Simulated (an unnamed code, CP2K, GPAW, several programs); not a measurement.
# What cheap methods get right for BaTiO3, part 2 of 2

Aim: run BaTiO3 through methods of unlike cost and see what each gets, and at what price.

Several programs; a static lattice, no spin polarisation.

### Step 6. PBE (plane waves, the unnamed code)

Contents of input.yaml:

```yaml
crystal:
  lattice:
    - [3.9940965246, 0.0, 0.0]
    - [0.0, 3.9940965246, 0.0]
    - [0.0, 0.0, 3.9940965246]
  atoms:
    - { symbol: Ba, position: [0.0, 0.0, 0.0] }
    - { symbol: Ti, position: [0.5, 0.5, 0.5] }
    - { symbol: O, position: [0.5, 0.5, 0.0] }
    - { symbol: O, position: [0.5, 0.0, 0.5] }
    - { symbol: O, position: [0.0, 0.5, 0.5] }
kpoints:
  mp_grid: { grid: [6, 6, 6] }
  band_path:
    path: [[0.0, 0.0, 0.0], [0.0, 0.5, 0.0], [0.5, 0.5, 0.0], [0.5, 0.5, 0.5]]
    npoints: 1
hamiltonian:
  xc: pbe
scf:
  occupations: { method: fixed }
  n_extra_bands: 5
output:
  forces: true
  stress: true
  eigenvalues: true
```

The run is started by

```sh
$ dft run input.yaml --threads 2 --pin off --max-ram 3686MiB --backend cpu --events-out ev --progress --plain --runs-dir out
```

Log (excerpt; [...] marks lines left out):

```text
Warning: RAYON_NUM_THREADS=2 ignored (pool sized by the plan → 2); use --threads N
scf.n_extra_bands = 5 over 20 filled bands (N_el = 40.0): the run solves 25 bands
[...]
Pseudopotentials: kind: paw
Pseudopotential: Ba, paw, valence charge 10, recommended cutoff 420 eV (normal), Ba.paw
Pseudopotential: Ti, paw, valence charge 12, recommended cutoff 420 eV (normal), Ti.paw
Pseudopotential: O, paw, valence charge 6, recommended cutoff 420 eV (normal), O.paw
Functional definition: PBE
[...]
Crystal: 5 atoms, lattice volume = 63.717 Å³
Basis set: ecut = 420 eV, 1237 PW (Γ), exchange–correlation on 54×54×54 points (8 copies of the dense FFT grid, shifted against one another)
Bands: 25, of which v1, the nominal top of the filled ones, is band 20 counted from 1 (19 counted from 0)
Symmetry: 48 space group operations
Space group: Pm-3m (ITA 221), of the structure as read, at distance tolerance 4.0e-5 Å
[...]
SCF iter   6: F=-10159.554037 eV  HF=-10159.554037 eV  |F-HF|=5.95e-9  |Δ(HF+E_count)|=   2.33e-7  Δρ=3.66e-6  dr2=6.79e-9  ethr=2.50e-10  ⟨swp⟩=10.8  Hψ=2809  notcnv=0
[...]
NSCF: frozen V_eff on 4 k-points
SCF converged after 6 iterations
Free energy (F): -10159.554037 eV
[...]
E sigma→0 (E₀):  -10159.554037 eV
Fermi energy:    10.393690 eV
[...]
--- Forces (eV/Å), atoms counted from 1 ---
  atom   1  Ba    -0.00000000     0.00000000     0.00000000
  atom   2  Ti     0.00000000    -0.00000000     0.00000000
  atom   3  O     -0.00000000     0.00000000     0.00000000
  atom   4  O      0.00000000    -0.00000000     0.00000000
  atom   5  O      0.00000000    -0.00000000     0.00000000
[...]
--- Stress (GPa, compression-positive) ---
        3.205253      -0.000000       0.000000
        0.000000       3.205253       0.000000
        0.000000      -0.000000       3.205253
  P = ⅓ Tr σ = 3.2053 GPa (32.053 kbar)
--- Band table (eV; the first three rows and the last of 20) ---
[... band rows left out ...]
[...]
```

Wall time 1.6 s (2 threads of Arm Neoverse V1, shared host); peak memory 0.34 GiB.

Gap 1.82 eV; pressure 3.2 GPa.

An earlier relaxation at this level, not shown, gives 12.99 Å³ an atom.

Further single points at scaled volumes (its own cell, shape and fractional coordinates held; logs not shown):

| volume (Å³/atom) | energy (meV/atom, from the lowest) |
| --- | --- |
| 12.21 | 26.5 |
| 12.60 | 6.2 |
| 12.99 | 0.0 |
| 13.38 | 5.6 |
| 13.77 | 21.4 |

A third-order Birch-Murnaghan fit gives V₀ = 12.99 Å³ an atom and B₀ = 163 GPa, with shape and fractional coordinates held.

### Step 7. r2SCAN (plane waves, the unnamed code)

input.yaml, as its differences from that of step 6:

```diff
@@ -17,3 +17,3 @@
 hamiltonian:
-  xc: pbe
+  xc: r2scan
 scf:
```

The run is started by

```sh
$ dft run input.yaml --threads 2 --pin off --max-ram 3686MiB --backend cpu --events-out ev --progress --plain --runs-dir out
```

Log (excerpt; [...] marks lines left out):

```text
Warning: RAYON_NUM_THREADS=2 ignored (pool sized by the plan → 2); use --threads N
scf.n_extra_bands = 5 over 20 filled bands (N_el = 40.0): the run solves 25 bands
[...]
[... 1 set-up line as earlier in the session ...]
Pseudopotential: Ba, paw, valence charge 10, recommended cutoff 500 eV (meta_gga), Ba.paw
Pseudopotential: Ti, paw, valence charge 12, recommended cutoff 500 eV (meta_gga), Ti.paw
Pseudopotential: O, paw, valence charge 6, recommended cutoff 500 eV (meta_gga), O.paw
Functional definition: r2SCAN
[...]
Crystal: 5 atoms, lattice volume = 63.717 Å³
Basis set: ecut = 500 eV, 1647 PW (Γ), exchange–correlation on 120×120×120 points (64 copies of the dense FFT grid, shifted against one another)
Bands: 25, of which v1, the nominal top of the filled ones, is band 20 counted from 1 (19 counted from 0)
[... 2 set-up lines as earlier in the session ...]
[...]
SCF iter   7: F=-10183.793310 eV  HF=-10183.793310 eV  |F-HF|=4.75e-10  |Δ(HF+E_count)|=   4.59e-7  Δρ=8.43e-6  dr2=3.71e-8  dr2_τ=1.05e-8  ethr=2.50e-10  ⟨swp⟩=8.8  Hψ=3074  notcnv=0
[...]
NSCF: frozen V_eff on 4 k-points
SCF converged after 7 iterations
Free energy (F): -10183.793310 eV
[...]
E sigma→0 (E₀):  -10183.793310 eV
Fermi energy:    10.081456 eV
[...]
--- Forces (eV/Å), atoms counted from 1 ---
  atom   1  Ba    -0.00000000     0.00000000    -0.00000000
  atom   2  Ti     0.00000000    -0.00000000     0.00000000
  atom   3  O      0.00000000    -0.00000000    -0.00000000
  atom   4  O     -0.00000000    -0.00000000     0.00000000
  atom   5  O      0.00000000     0.00000000     0.00000000
[...]
--- Stress (GPa, compression-positive) ---
       -0.007192       0.000000       0.000000
        0.000000      -0.007192      -0.000000
        0.000000       0.000000      -0.007192
  P = ⅓ Tr σ = -0.0072 GPa (-0.072 kbar)
--- Band table (eV; the first three rows and the last of 20) ---
[... band rows left out ...]
[...]
```

Run time: 3.6 s. Hardware: 2 threads of Arm Neoverse V1, shared host; peak memory 0.48 GiB.

Gap 2.17 eV; pressure 0.0 GPa.

An earlier relaxation at this level, not shown, gives 12.74 Å³ an atom.

Further single points at scaled volumes (its own cell, shape and fractional coordinates held; logs not shown):

```
volume (Å³/atom)  energy (meV/atom, from the lowest)
           11.98                                28.9
           12.36                                 6.8
           12.74                                 0.0
           13.13                                 6.1
           13.51                                23.3
```

A third-order Birch-Murnaghan fit gives V₀ = 12.74 Å³ an atom and B₀ = 181 GPa, with shape and fractional coordinates held.

### Step 8. Cost against accuracy

Gap and time are those of the single point on the reference cell; the volume comes from each method's relaxation, or else from its energy curve; the modulus is at fixed shape. Times are rough (shared host). GLLB-SC's gap includes its derivative discontinuity.

```csv
method,kind,gap (eV),volume (Å³/atom),B₀ (GPa),atoms computed,CPU time
PBE/DZVP,small basis,1.68,13.13,164,5,–
PBE/SZV,small basis,1.24,13.89,149,5,–
coarse PBE,low cutoff and mesh,1.41,–,–,5,0.95 s
GLLB-SC,model potential,3.58,–,–,5,–
PBE,plane waves,1.82,12.99,163,5,2.9 s
r2SCAN,plane waves,2.17,12.74,181,5,7 s
```

### Step 9. Outcome

This closing draws on all 2 parts.

| quantity | value |
| --- | --- |
| r2SCAN | gap 2.17 eV, 12.74 Å³/atom, B₀ 181 GPa |
| gap: nearest and farthest of the other methods | PBE/DZVP (-0.49 eV), GLLB-SC (+1.41 eV) |
| volume: nearest and farthest of the other methods | PBE/DZVP (+3.0 %), PBE/SZV (+9.0 %) |
| bulk modulus: nearest and farthest of the other methods | PBE/DZVP (-9 %), PBE/SZV (-17 %) |

In words: For the gap, of the 4 methods compared (full PBE left aside), PBE/DZVP comes nearest to r2SCAN and GLLB-SC is farthest. Among the 2 methods compared for the volume (full PBE left aside), PBE/DZVP is nearest to r2SCAN and PBE/SZV farthest. For the bulk modulus, of the 2 methods compared (full PBE left aside), PBE/DZVP comes nearest to r2SCAN and PBE/SZV is farthest. A minimal basis or a coarse cutoff and mesh shifts results by its own error, so closeness to r2SCAN can be chance. GLLB-SC is compared with its derivative discontinuity added. No volume is given for coarse PBE, which can hide a larger miss. r2SCAN is a yardstick, not the truth: it usually gives gaps below the measured ones. Spin-orbit coupling is left out throughout.
